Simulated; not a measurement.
A trial cell of ZrHF₃, before relaxation:

```
Zr H F
1.0
     2.63036    1.51864    2.25311
    -2.63036    1.51864    2.25311
     0.00000   -3.03727    2.25311
Zr H F
1 1 3
Direct
  0.46520 0.46520 0.46520
  0.00000 0.00000 0.00000
  0.52160 0.15050 0.52160
  0.52160 0.52160 0.15050
  0.15050 0.52160 0.52160
```

These are results of DFT PBE, scalar-relativistic, plane waves, PAW, not measurements. Cutoff 420 eV, Gaussian smearing, Γ-centred meshes. Cell and atoms relax first on a coarse mesh and then on a converged one. In between, the cell is made exact in the group found at 0.06 Å. The steps can't lower the symmetry of their start. No spin polarisation.

A guess keeps its type if space group and coordination stay and the shape of the cell changes little (axis ratios within about 15 %, angles within 6°); the volume may change.

Problem. Will the relaxed cell still be of the starting type?

Solution. It doesn't keep its type. The symmetry stays R3m (No. 160). The volume per atom grows by 24.4 %, from 10.8 to 13.4 Å³. The shortest distance goes from 1.22 Å (Zr–F) to 1.84 Å (Zr–H). The ratio c/a of the conventional cell changes by a factor of 0.72. Counting neighbours within 15 % of an atom's shortest distance, the start has F 1, H 12, Zr 3 and the end F 3, H 1, Zr 4. In detail, at the end Zr has 1 H at 1.84 Å and 6 F at 2.08–2.16 Å; H is surrounded by 1 Zr at 1.84 Å and 3 F at 2.39 Å; F has 2 Zr at 2.08–2.16 Å and 1 H at 2.39 Å.

```
CELL_PARAMETERS angstrom
3.16119 1.82512 1.94123
-3.16119 1.82512 1.94123
0.00000 -3.65023 1.94123
ATOMIC_POSITIONS crystal
Zr 0.61279 0.61279 0.61279
H 0.92802 0.92802 0.92802
F 0.52268 0.07273 0.52268
F 0.52268 0.52268 0.07273
F 0.07273 0.52268 0.52268
```

Energies over the elements count from the elements' standard structures at the same level (F₂, H₂ as molecules), with no fitted energy shifts.

Problem. At what energy does it end?

Solution. −2.734 eV/atom. A negative formation energy is needed for stability but isn't enough: competing phases decide.

The last run used a 6×6×6 mesh for its 5-atom cell and Gaussian smearing of 0.02 eV. With hydrogen, zero-point motion can shift formation energies by some tens of meV/atom. A later test with randomly moved atoms came back to the same energy, though modes that don't fit the test's cell weren't probed.

Wall-clock times with 5 atoms in the input, where recorded: PBE single point, 14 s; PBE cell relaxation (2 runs), 1.8 to 4.8 min each. They ran on one thread of Intel Xeon at 2.5 GHz (Skylake/Cascade Lake). Launch command: `dft run input.yaml --threads 1 --pin off --max-ram 2560MiB --backend cpu --events-out ev --progress --plain --runs-dir out`. The times give a sense of scale, and aren't a controlled comparison. The hosts were shared, and the program was a development build.
